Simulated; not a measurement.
The elements of this relaxed trial crystal are hidden behind letters.

```
lattice vectors (Å)
   8.2791    0.0000    0.0000
  -4.1395    7.1699    0.0000
   0.0000    0.0000    2.9999
fractional positions
X 0.6667 0.3333 0.7500
X 0.3404 0.3801 0.7500
X 0.6199 0.9603 0.7500
X 0.0397 0.6596 0.7500
X 0.3333 0.6667 0.2500
X 0.9603 0.3404 0.2500
X 0.3801 0.0397 0.2500
X 0.6596 0.6199 0.2500
Z 0.4003 0.1882 0.7500
Z 0.7879 0.5997 0.7500
Z 0.8118 0.2121 0.7500
Z 0.2121 0.4003 0.2500
Z 0.1882 0.7879 0.2500
Z 0.5997 0.8118 0.2500
```

Computed with DFT PBE, scalar-relativistic, plane waves, PAW. Settings of the last relaxation (14-atom cell): 420 eV, 6×6×10 k points, Gaussian smearing of 0.10 eV, no spin polarisation.

- Space group: P6_3/m (No. 176)
- Conventional cell: a = 8.279 Å, c = 3.000 Å
- Volume per atom: 12.72 Å³
- Density: 2.77 g/cm³
- Formation energy: +0.33 eV/atom
- Gap on the 6×6×10 mesh of the 14-atom cell: 0 eV (a metal)

Energies are uncorrected and count from the elements' standard states at the same level.

Task: X is a p-block element of period 3 and Z is a p-block element of period 2. Which elements are they?

Result: X = Si, Z = C, so the formula is Si4C3. Density times volume gives a mean mass of 2.77 × 12.72/1.6605 = 21.2 u per atom, and this set has 21.2 u. Among the elements that the hints allow, noble gases aside, only these give it. Si on a site of symmetry -6 has 3 C at 1.91 Å; Si on a site of symmetry m has 3 C at 1.89 Å; C is surrounded by 4 Si at 1.89–1.91 Å.

Symmetry constrained the relaxation, so the result can be a saddle point. Another cell of the same search, in P3m1, lies 0.35 eV/atom lower, so this cell isn't the stable form at this level.

Wall time of the runs with 14 atoms in the input, where recorded: PBE single point (2 runs), 37 to 38 s each; PBE cell relaxation (3 runs), 69 s to 3.1 min each. They ran on one thread of Intel Xeon Platinum 8259CL (Skylake/Cascade Lake). Launch command: `dft run input.yaml --threads 1 --pin off --max-ram 2560MiB --backend cpu --events-out ev --progress --plain --runs-dir out`. Each time covers all that its run computed. The hosts were shared, and the program was a development build.
